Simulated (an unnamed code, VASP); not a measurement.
SiGe: VASP beside the unnamed code

File INCAR:

```
SYSTEM = SiGe
ALGO = Fast
DIPOL = 0.5 0.5 0.398
EDIFF = 1E-6
ENCUT = 520
GGA = PE
IDIPOL = 3
ISIF = 2
ISMEAR = 0
IVDW = 12
LASPH = .True.
LCHARG = .True.
LDIPOL = .True.
LELF = .True.
LREAL = .False.
LVACPOTAV = .True.
LVHAR = .True.
LWAVE = .False.
NBANDS = 26
NELM = 100
PREC = Accurate
SIGMA = 0.1
```

Contents of KPOINTS:

```
k-points
0
Gamma
  9 9 1
  0 0 0
```

The input POSCAR:

```
SiGe
1.0
    3.9205605378      0.0000000000      0.0000000000
   -1.9602802689      3.3953050228      0.0000000000
    0.0000000000      0.0000000000     18.6764415326
Si Ge
2 2
Direct
    0.3333333333      0.6666666667      0.2724405909
    0.0000000000      1.0000000000      0.5555898598
    0.6666666667      0.3333333333      0.2409452567
    0.3333333333      0.6666666667      0.5240945257
```

Input for the unnamed code:

```yaml
crystal:
  lattice:
    - [3.9205605378, 0.0, 0.0]
    - [-1.9602802689, 3.3953050228, 0.0]
    - [0.0, 0.0, 18.6764415326]
  atoms:
    - { symbol: Si, position: [0.3333333333, 0.6666666667, 0.2724405909] }
    - { symbol: Ge, position: [0.6666666667, 0.3333333333, 0.2409452567] }
    - { symbol: Si, position: [0.0, 1.0, 0.5555898598] }
    - { symbol: Ge, position: [0.3333333333, 0.6666666667, 0.5240945257] }
basis:
  ecutwfc: 420
kpoints:
  mp_grid: { grid: [9, 9, 1] }
hamiltonian:
  xc: pbe
  dispersion: d3bj
scf:
  occupations: { method: gaussian, width: 0.1 }
output:
  forces: true
  eigenvalues: true
efield:
  axis: 3
  dipole_correction: true
  ramp_width: 0.04
```

Alike in both runs: task single point; functional PBE; dispersion D3(BJ); k mesh 9 × 9 × 1; occupations gaussian, width 0.1 eV; no spin polarisation.

```csv
,VASP,unnamed code
version,VASP 6.6.1,unnamed code
potentials or method,"VASP PAW PBE potentials, release 64 (Si, Ge_d)","scalar-relativistic, plane waves, PAW"
plane-wave cutoff (eV),520,420
valence electrons in the cell,36,36
```

The unnamed code gave:

```
gap on the k mesh at the Fermi level (eV) : 0.02
least direct gap on the mesh (eV)         : 0.02
rms of the force components (eV/Å)        : 0.040
```

Question: Estimate VASP's values.

Answer: gap on the k mesh at the Fermi level (eV): 0.02; least direct gap on the mesh (eV): 0.02; rms of the force components (eV/Å): 0.039.

As with any semilocal functional, this PBE gap is likely too small.

Run times:

- unnamed code: 5.5 s of wall time on 1 thread of an Arm Neoverse V1, started by `dft run input.yaml --threads 1 --pin off --max-ram 3072MiB --backend cpu --events-out ev --progress --plain --runs-dir out`.

Each run was timed once on a shared host, so it is rough. A run may also have computed things that aren't shown. The unnamed code was a development build.
